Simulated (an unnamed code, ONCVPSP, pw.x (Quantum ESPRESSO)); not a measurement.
**From atom to crystal: ONCV potential for W (Z = 74)**

- Element: W (Z = 74)
- Generator: ONCVPSP 4.0.1
- Type: optimised norm-conserving Vanderbilt (ONCV)
- Functional: LDA (Perdew-Wang 92)
- Relativity: scalar-relativistic
- Frozen core: [Kr] 4d10 4f14
- Valence charge: 14
- Reference configuration: 5s2 5p6 5d4 6s1.75 6p0.25
- Partial waves: 5s+6s: rc 1.75 bohr, ncon 4, nbas 8, qcut 8.5 1/bohr, 2 projectors; 5p+6p: rc 2.00 bohr, ncon 3, nbas 7, qcut 5.4 1/bohr, 2 projectors; 5d: rc 2.45 bohr, ncon 4, nbas 8, qcut 7 1/bohr, 2 projectors, debl 2.7 Ha
- Local potential: polynomial inside 1.25 bohr (lpopt 5, dvloc0 0 Ha)
- Core correction: Teter function, fcfact 5.5, rcfact 1.35

Crystal test: bcc W in pw.x 7.5, no spin, 15³ k-points, Fermi–Dirac smearing 0.01 Ry, cutoffs 65/260 Ry. The reference is all-electron LAPW (unnamed code) with the same functional, mesh and smearing; V0 and B0 come from Birch–Murnaghan fits to the pressures at five volumes. Errors are pseudo minus all-electron; Δ is the rms difference of the E(V) curves that follow from these fits, minima aligned, over ±6 % about the mean V0. Mesh and smearing are coarse, so the numbers serve the comparison and aren't converged zero-temperature values; the lattice is a test structure that the element need not adopt.

```json
{"V (Å³/atom)": "14.659", "P all-electron (GPa)": "18.54", "P pseudo (GPa)": "12.46"}
{"V (Å³/atom)": "15.044", "P all-electron (GPa)": "8.50", "P pseudo (GPa)": "3.02"}
{"V (Å³/atom)": "15.430", "P all-electron (GPa)": "-0.34", "P pseudo (GPa)": "-5.27"}
{"V (Å³/atom)": "15.816", "P all-electron (GPa)": "-8.12", "P pseudo (GPa)": "-12.57"}
{"V (Å³/atom)": "16.201", "P all-electron (GPa)": "-14.96", "P pseudo (GPa)": "-18.99"}
```

All-electron: a0 = 3.136 Å (V0 = 15.41 Å³/atom), B0 = 332.7 GPa.

Pseudopotential: mean pressure error (GPa): -4.99; a0 (Å): 3.120; a0 error (%): -0.51; B0 error (%): -0.0; Δ (meV/atom): 17.2. This is a poor potential for the solid.

**Question.** At the middle volume, how do free energy and pressure move when the wave cutoff is lowered (ecutrho kept at four times it)?

**Answer.**

| cutoff (Ry) | shift of F (meV/atom) | shift of P (GPa) |
| --- | --- | --- |
| 29 | +1429.2 | -49.65 |
| 39 | +210.1 | -11.72 |
| 52 | +9.1 | -0.87 |

Input at the middle volume:

```
&control
  calculation='scf', prefix='x', pseudo_dir='./', outdir='./tmp', tstress=.true., disk_io='low'
/
&system
  ibrav=0, nat=1, ntyp=1, ecutwfc=65, ecutrho=260, nbnd=15,
  occupations='smearing', smearing='fd', degauss=0.01
/
&electrons
  conv_thr=1e-09, mixing_beta=0.4, electron_maxstep=70
/
ATOMIC_SPECIES
W 1.0 W.UPF
CELL_PARAMETERS angstrom
  -1.56832228 1.56832228 1.56832228
  1.56832228 -1.56832228 1.56832228
  1.56832228 1.56832228 -1.56832228
ATOMIC_POSITIONS crystal
W 0.0000 0.0000 0.0000
K_POINTS automatic
15 15 15 0 0 0
```

```bash
pw.x < W.scf.in > W.scf.out
```

Lines of the output:

```
Message from routine setup:
     using ibrav=0 with symmetry is DISCOURAGED, use correct ibrav instead
     lattice parameter (alat)  =       5.1333  a.u.
     unit-cell volume          =     104.1268 (a.u.)^3
     number of electrons       =        14.00
     number of Kohn-Sham states=           15
     kinetic-energy cutoff     =      65.0000  Ry
     charge density cutoff     =     260.0000  Ry
     scf convergence threshold =      1.0E-09
     Exchange-correlation= SLA  PW   NOGX NOGC
     number of k points=   120  Fermi-Dirac smearing, width (Ry)=  0.0100
     iteration #  1     ecut=    65.00 Ry     beta= 0.40
     total energy              =    -153.39894675 Ry
     estimated scf accuracy    <       0.04464998 Ry
     iteration #  2     ecut=    65.00 Ry     beta= 0.40
     total energy              =    -153.39919605 Ry
     estimated scf accuracy    <       0.00656120 Ry
     iteration #  3     ecut=    65.00 Ry     beta= 0.40
     total energy              =    -153.40001118 Ry
     estimated scf accuracy    <       0.00035328 Ry
     iteration #  4     ecut=    65.00 Ry     beta= 0.40
     total energy              =    -153.40003281 Ry
     estimated scf accuracy    <       0.00000579 Ry
     iteration #  5     ecut=    65.00 Ry     beta= 0.40
     total energy              =    -153.40003437 Ry
     estimated scf accuracy    <       0.00000027 Ry
     iteration #  6     ecut=    65.00 Ry     beta= 0.40
     total energy              =    -153.40003441 Ry
     estimated scf accuracy    <          7.4E-09 Ry
     iteration #  7     ecut=    65.00 Ry     beta= 0.40
     total energy              =    -153.40003441 Ry
     estimated scf accuracy    <          1.3E-09 Ry
     iteration #  8     ecut=    65.00 Ry     beta= 0.40
     the Fermi energy is    22.7003 ev
!    total energy              =    -153.40003441 Ry
     estimated scf accuracy    <          8.0E-11 Ry
     smearing contrib. (-TS)   =      -0.00231562 Ry
     The total energy is F=E-TS. E is the sum of the following terms:
     one-electron contribution =     -14.83121644 Ry
     hartree contribution      =      16.07792911 Ry
     xc contribution           =     -34.30670225 Ry
     ewald contribution        =    -120.33772922 Ry
     convergence has been achieved in   8 iterations
          total   stress  (Ry/bohr**3)                   (kbar)     P=      -52.69
```

The run at the middle volume (120 k-points, 8 iterations) took about 47 s on one core of a shared host (Intel(R) Xeon(R) Processor @ 2.60GHz, 24 threads, 31 GiB, load 12).
